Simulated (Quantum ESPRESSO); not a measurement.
NiO:

```xyz
2
Lattice="2.5046 0.0000 0.0000 0.0000 2.5046 0.0000 0.0000 0.0000 2.5046" Properties=species:S:1:pos:R:3 pbc="T T T"
Ni    0.0000    0.0000    0.0000
O     1.2523    1.2523    1.2523
```

Measurements of this composition are mostly on another form, of space group No. 225.

Program: Quantum ESPRESSO 7.5. Alike in all runs: task single point; potentials or basis PseudoDojo 0.4 SR PBEsol stringent; spin collinear, ferromagnetic start; Ni d U = 6 eV; cell as given; k mesh 7 × 7 × 7; cutoff (eV) 1415; smearing gaussian 0.05 eV.

Order these runs on this cell by their pressure, lowest first.
A. level RPBE+U
B. level LDA+U; form of the LDA correlation PZ81
C. level PW91+U
D. level PBEsol+U
E. level revPBE+U

B (15.9 GPa), D (22.1 GPa), C (36.5 GPa), E (42.0 GPa), A (43.9 GPa).

Caveats: a cell with one magnetic atom can't hold antiferromagnetic order, which such compounds often take; the potentials were made for another functional, which shifts forces and pressure (some runs); the pressure on the cell as given is tens of GPa (some runs).

Runs at the PBE level aren't shown here.

Timing: 5 timed runs behind this (inputs of 2 atoms) needed 16 to 35 s of wall time each (median 20 s), on 2 MPI ranks of Intel Xeon Platinum 8175M (Skylake/Cascade Lake). Among them: LDA+U single point, 16 s; PBEsol+U single point, 35 s. The times give a sense of scale, and aren't a controlled comparison. The hosts were shared with other jobs.
